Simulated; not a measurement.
Method: DFT PBE, scalar-relativistic, plane waves, PAW. All cells share a 420 eV cutoff and Γ-centred k meshes spaced about 0.3 Å⁻¹ or finer (0.25 for metals, 2π included). No spin polarisation.

A search over trial structures of Zr₄Sb gave this relaxed cell.

```cif
data_structure
_symmetry_space_group_name_H-M 'P4/nbm:1'
_symmetry_Int_Tables_number 125
_cell_length_a 6.5511
_cell_length_b 6.5511
_cell_length_c 5.6957
_cell_angle_alpha 90.000
_cell_angle_beta 90.000
_cell_angle_gamma 90.000
_cell_volume 244.44
loop_
_atom_site_label
_atom_site_type_symbol
_atom_site_symmetry_multiplicity
_atom_site_Wyckoff_symbol
_atom_site_fract_x
_atom_site_fract_y
_atom_site_fract_z
_atom_site_occupancy
Zr1 Zr 8 m 0.65219 0.84781 0.26979 1
Sb1 Sb 2 a 0.50000 0.50000 0.00000 1
```

Question: Is this structure dynamically stable?

Answer: As far as tested, yes. The phonons at Γ show no imaginary mode. (Phonon run: 6×6×6 k mesh, Gaussian smearing of 0.10 eV.) After random moves of the atoms it relaxes back. Other q points weren't tested. The optical modes at Γ run from 63 to 204 cm⁻¹. Zr has 1 Zr at 2.82 Å, 2 Sb at 2.92 Å, 3 Zr at 3.19–3.29 Å and 7 Zr at 3.52–3.66 Å; around Sb lie 8 Zr at 2.92 Å.

These runs have no spin–orbit coupling, which can matter for Sb. Phonons of metals hang on the k mesh and the smearing.

Wall time of the runs, where recorded: PBE cell relaxation (10 atoms), 81 s on one thread; PBE phonon run, 6.5 min on 3 threads. They ran on AMD EPYC 9R45 (Zen 5). Each time covers all that its run computed. The hosts were shared, so the times are rough. The program was a development build.
